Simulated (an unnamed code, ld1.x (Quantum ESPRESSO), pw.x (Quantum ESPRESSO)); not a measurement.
Equation-of-state test of one RRKJ potential (Ag (Z = 47))

- Element: silver
- Generator: ld1.x (Quantum ESPRESSO) 7.5
- Type: norm-conserving RRKJ (Kleinman–Bylander form)
- Functional: PBEsol
- Relativity: scalar-relativistic
- Frozen core: [Kr]
- Valence charge: 11
- Reference configuration: 4d10 5s0.75 5p0.25
- Partial waves: 5p (bound): rc 3.72 bohr; 4d (bound): rc 1.92 bohr; 5s (bound): rc 3.00 bohr
- Local potential: the s channel
- Core correction: none
- rho0: 0.005

Crystal test: fcc Ag in pw.x 7.5, no spin, 14³ k-points, Fermi–Dirac smearing 0.01 Ry, cutoffs 75/300 Ry. The reference is all-electron LAPW (unnamed code) with the same functional, mesh and smearing; V0 and B0 come from Birch–Murnaghan fits to the pressures at five volumes. Errors are pseudo minus all-electron; Δ is the rms difference of the E(V) curves that follow from these fits, minima aligned, over ±6 % about the mean V0. Mesh and smearing are coarse, so the numbers serve the comparison and aren't converged zero-temperature values; the lattice is a test structure that the element need not adopt.

All-electron: a0 = 4.054 Å (V0 = 16.66 Å³/atom), B0 = 118.5 GPa.

Task: How far does the potential miss the all-electron equation of state?

Result: mean pressure error (GPa): +0.34; a0 (Å): 4.058; a0 error (%): +0.09; B0 error (%): -0.4; Δ (meV/atom): 1.2. The largest radius (3.72 bohr) exceeds half the bond length (2.71 bohr), so the spheres overlap, which is one possible source of error among others.

| V (Å³/atom) | P all-electron (GPa) | P pseudo (GPa) |
| --- | --- | --- |
| 15.891 | 6.42 | 6.84 |
| 16.309 | 2.69 | 3.06 |
| 16.727 | -0.47 | -0.14 |
| 17.145 | -3.13 | -2.83 |
| 17.563 | -5.37 | -5.10 |

Task: At the middle volume, how do free energy and pressure move when the wave cutoff is lowered (ecutrho kept at four times it)?

Result:

```json
{"cutoff (Ry)": "34", "shift of F (meV/atom)": "+3661.5", "shift of P (GPa)": "-216.98"}
{"cutoff (Ry)": "45", "shift of F (meV/atom)": "+83.9", "shift of P (GPa)": "-10.01"}
{"cutoff (Ry)": "60", "shift of F (meV/atom)": "+10.9", "shift of P (GPa)": "-0.49"}
```

The run at the middle volume (104 k-points, 7 iterations) took about 18 s on one core of a shared host (Neoverse-V1, 32 threads, 247 GiB, load 26).
